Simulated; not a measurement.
## Which arrangement of a defect in zincblende BeSe is lowest?

Calculated with an electronic-structure code (density functional theory, PAW, plane waves); no spin–orbit coupling unless a column names it. Supercell Be32Se32H, charge +1, a = 10.258 Å, b = 10.258 Å, c = 10.258 Å, α = 90.00°, β = 90.00°, γ = 90.00°, the single k point (¼, ¼, ¼) without its symmetry partners. All starts hold the same atoms, so total energies compare directly. Each was relaxed with PBEsol in a fixed cell; other functionals are single points on PBEsol atoms.

Starts (places in fractions of the cell):
- start 1: H started midway between two neighbours at (0.562, 0.562, 0.562)
- start 2: H started in the widest void at (0.375, 0.375, 0.375)

Which start is likely to end lowest, and by about how much?

PBEsol: start 1, by 0.01 eV over the next; HSE06: start 1, by 0.02 eV over the next.

```
  start  PBEsol energy above the lowest (eV)  HSE06 energy above the lowest (eV)  moment (μB; PBEsol, HSE06)        nearest atoms at the end (Å)
start 1                                 0.00                                0.00                 0 (no spin)  Se 1.50, Be 1.77, Se 2.81, Se 2.84
start 2                                 0.01                                0.02                 0 (no spin)  Se 1.52, Be 1.77, Se 2.47, Be 2.79
```

The functionals agree on the lowest. The two lowest structures lie within 0.02 eV by HSE06, inside the errors of such a cell. In start 2 an atom moved over 1.2 Å, so the end is another structure than the start's name says.

Nearest atoms count from the first placed atom, else from the first vacant site. Each end is a point of small forces, not tested as a minimum, and a lower structure may exist that no start reached.

Cost: 4 timed runs behind this (inputs of 65 atoms) needed 9.9 s to 6.4 min of wall time each, on 7 to 8 threads of Arm Neoverse V2, plus one NVIDIA GB200 GPU for 2 of the runs. Among them: PBEsol relaxation, 9.9 s on one NVIDIA GB200 GPU, with 8 threads; HSE06 single point (2 runs), 18 s to 6.4 min each on 7 to 8 threads, plus one NVIDIA GB200 GPU for one of the runs. Each time covers all that its run computed. The hosts were shared, so the times are rough. The program was a development build.
